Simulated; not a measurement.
# Si5GeC6: stable or not

The structure comes from a generated guess, relaxed at this level; another structure or a mixture of phases may lie lower.

The calculation used DFT PBE, scalar-relativistic, plane waves, PAW. Plane waves to 420 eV, a 6×6×6 mesh through Γ for the 12-atom cell and 0.02 eV Gaussian smearing; no spin polarisation.

```cif
data_structure
_symmetry_space_group_name_H-M 'C222'
_symmetry_Int_Tables_number 21
_cell_length_a 4.4174
_cell_length_b 13.2471
_cell_length_c 4.4172
_cell_angle_alpha 90.000
_cell_angle_beta 90.000
_cell_angle_gamma 90.000
_cell_volume 258.48
loop_
_atom_site_label
_atom_site_type_symbol
_atom_site_symmetry_multiplicity
_atom_site_Wyckoff_symbol
_atom_site_fract_x
_atom_site_fract_y
_atom_site_fract_z
_atom_site_occupancy
Si1 Si 4 g 0.50000 0.16816 0.00000 1
Si2 Si 4 h 0.00000 0.16757 0.50000 1
Si3 Si 2 a 0.00000 0.00000 0.00000 1
Ge1 Ge 2 c 0.50000 0.00000 0.50000 1
C1 C 8 l 0.25807 0.41371 0.75847 1
C2 C 4 k 0.25000 0.25000 0.25252 1
```

Formation energies are uncorrected and refer to the elements' standard structures at the same level.

Q: These tests were run: energy against the elements; phonons on a 2×2×2 q mesh; elastic tensor. What do they show?

A:

| test | result |
| --- | --- |
| energy against the elements | −0.092 eV/atom |
| phonons on a 2×2×2 q mesh | no imaginary mode on the mesh |
| elastic tensor | least eigenvalue 228 GPa |

It fails none of these tests. Whether a mixture of other phases lies lower isn't tested here.

The reference form of C is held partly by dispersion forces, which this level lacks. The run for the phonons used a 6×6×6 k mesh. The run for the elastic tensor used a 6×6×6 k mesh.

Wall time of the runs, where recorded: PBE single point (12 atoms), 7.3 s; PBE cell relaxation (2 runs, 12 atoms), 58 to 60 s each; PBE elastic-constant run (12 atoms), 20 min; PBE phonon run, 53 min. They ran on 4 threads of Intel Xeon at 2.5 GHz (Skylake/Cascade Lake). Launch command: `dft run input.yaml --threads 4 --pin off --max-ram 8192MiB --backend cpu --events-out ev --progress --plain --runs-dir out`. The times give a sense of scale, and aren't a controlled comparison. The hosts were shared, and the program was a development build.
